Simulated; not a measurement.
Computed with DFT PBE, scalar-relativistic, plane waves, PAW. All cells share a 420 eV cutoff and Γ-centred k meshes spaced at most about 0.3 Å⁻¹ (about 0.25 or finer for metals, 2π included). No spin polarisation.

Temperature and zero-point effects are left out.

Two relaxed structures of TlRuS3:

A.

```cif
data_structure
_symmetry_space_group_name_H-M 'P6_3/mmc'
_symmetry_Int_Tables_number 194
_cell_length_a 6.7230
_cell_length_b 6.7230
_cell_length_c 5.6892
_cell_angle_alpha 90.000
_cell_angle_beta 90.000
_cell_angle_gamma 120.000
_cell_volume 222.69
loop_
_atom_site_label
_atom_site_type_symbol
_atom_site_symmetry_multiplicity
_atom_site_Wyckoff_symbol
_atom_site_fract_x
_atom_site_fract_y
_atom_site_fract_z
_atom_site_occupancy
Tl1 Tl 2 d 0.33333 0.66667 0.75000 1
Ru1 Ru 2 a 0.00000 0.00000 0.00000 1
S1 S 6 h 0.83806 0.67612 0.75000 1
```

B.

```cif
data_structure
_symmetry_space_group_name_H-M 'R3m:H'
_symmetry_Int_Tables_number 160
_cell_length_a 6.6093
_cell_length_b 6.6093
_cell_length_c 8.3891
_cell_angle_alpha 90.000
_cell_angle_beta 90.000
_cell_angle_gamma 120.000
_cell_volume 317.37
loop_
_atom_site_label
_atom_site_type_symbol
_atom_site_symmetry_multiplicity
_atom_site_Wyckoff_symbol
_atom_site_fract_x
_atom_site_fract_y
_atom_site_fract_z
_atom_site_occupancy
Tl1 Tl 3 a 0.33333 0.66667 0.16497 1
Ru1 Ru 3 a 0.33333 0.66667 0.58951 1
S1 S 9 b 0.18380 0.81620 0.83968 1
```

Question: Which form is favoured at zero pressure, and by what margin per atom?

Answer: A is lower, by 159 meV/atom. A has the hexagonal perovskite (2H) type, space group P6_3/mmc (No. 194), 22.3 Å³/atom and no gap on its mesh; B has space group R3m (No. 160), 21.2 Å³/atom and no gap. Counting S atoms around Ru and Tl (those within 1.25 times the shortest such distance or 1.15 times the sum of covalent radii, 1.27 where that leaves under three; a plus sign parts nearer from farther groups; the shortest distance is added where it exceeds 1.18 times the sum of covalent radii), A has Tl 12 from 3.4 Å, Ru 6 and B has Tl 12 from 3.2 Å, Ru 3+3. The lower one is the more open, so pressure narrows the difference. In A, Tl is surrounded by 12 S at 3.36–3.47 Å; Ru has 6 S at 2.36 Å and 2 Ru at 2.84 Å; S is surrounded by 2 Ru at 2.36 Å, 8 S at 3.27–3.46 Å and 4 Tl at 3.36–3.47 Å. In B, around Tl lie 9 S at 3.22–3.31 Å, 3 S at 3.55 Å, 1 Ru at 3.56 Å and 3 Ru at 3.89 Å; Ru has 3 S at 2.22 Å, 3 S at 2.71 Å, 1 Tl at 3.56 Å and 3 Tl at 3.89 Å; S has 1 Ru at 2.22 Å, 1 Ru at 2.71 Å, 2 S at 2.96 Å, 3 Tl at 3.22–3.31 Å, 4 S at 3.40 Å and 1 Tl at 3.55 Å. Both come from invented guesses.

Spin–orbit coupling, which can matter for Tl, is left out. In R3m an odd number of electrons in the primitive cell allows no gap without spin; a larger cell or a magnetic state could open one. Cells relaxed within their symmetry can be saddle points.
